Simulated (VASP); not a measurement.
FeP:

```
Fe P
1.0
     2.62275    0.00000    0.00000
    -1.31137    2.27137    0.00000
     0.00000    0.00000    4.54002
Fe P
1 1
Direct
  0.00000 0.00000 0.50000
  0.00000 0.00000 0.00000
```

The cell was built by a generator and needn't be a form met in nature.

| Item | Value |
| --- | --- |
| Program | VASP 6.6.1 |
| Task | single point |
| Functional | PBE |
| Potentials or basis | VASP PAW PBE potentials, release 64 (Fe, P) |
| Cutoff | 520 eV |
| k mesh | 12 × 12 × 6 |
| Occupations | fermi-dirac, width 0.05 eV |
| Spin | collinear spin, ferromagnetic start |
| Starting moments | [3.0, 0.0] μB |

On this cell: pressure 0.2 GPa; largest force under 0.003 eV/Å; net moment 2.31 μB per cell; site moments Fe +2.31; P -0.01 μB; band gap on the k mesh none (metal or under the smearing width).

The same run follows on a disturbed copy (atoms moved at random, drawn with an rms of 0.05 Å):

```xyz
2
Lattice="2.6227 0.0000 0.0000 -1.3114 2.2714 0.0000 0.0000 0.0000 4.5400" Properties=species:S:1:pos:R:3 pbc="T T T"
Fe   -0.0068    0.0532    2.2529
P    -0.0336    0.0050    0.0281
```

Task: What changes?

Result: The energy (extrapolated to zero smearing) moves by +4.7 meV/atom; pressure 0.4 GPa; largest force 0.446 eV/Å; net moment 2.30 μB per cell; site moments Fe +2.30; P -0.01 μB; band gap on the k mesh none (metal or under the smearing width).

Forces in eV/Å, atoms in the order of the input:
```
Fe   0.015  0.027  0.445
P   -0.015 -0.027 -0.445
```

Stress tensor (GPa, compression positive):
```
 0.30 -0.01  0.14
-0.01  0.30  0.25
 0.14  0.25  0.54
```

Caveats: a cell with one magnetic atom can't hold antiferromagnetic order, which such compounds often take.

Cost: of two timed runs behind this (PBE single point; inputs of 2 atoms), the shorter needed 56 s of wall time and the longer 4.9 min, on one MPI rank of AMD EPYC 9R45 (Zen 5). Launch command: `mpirun -np 1 vasp_std > vasp.out`. The hosts were shared with other jobs, which can slow a run.
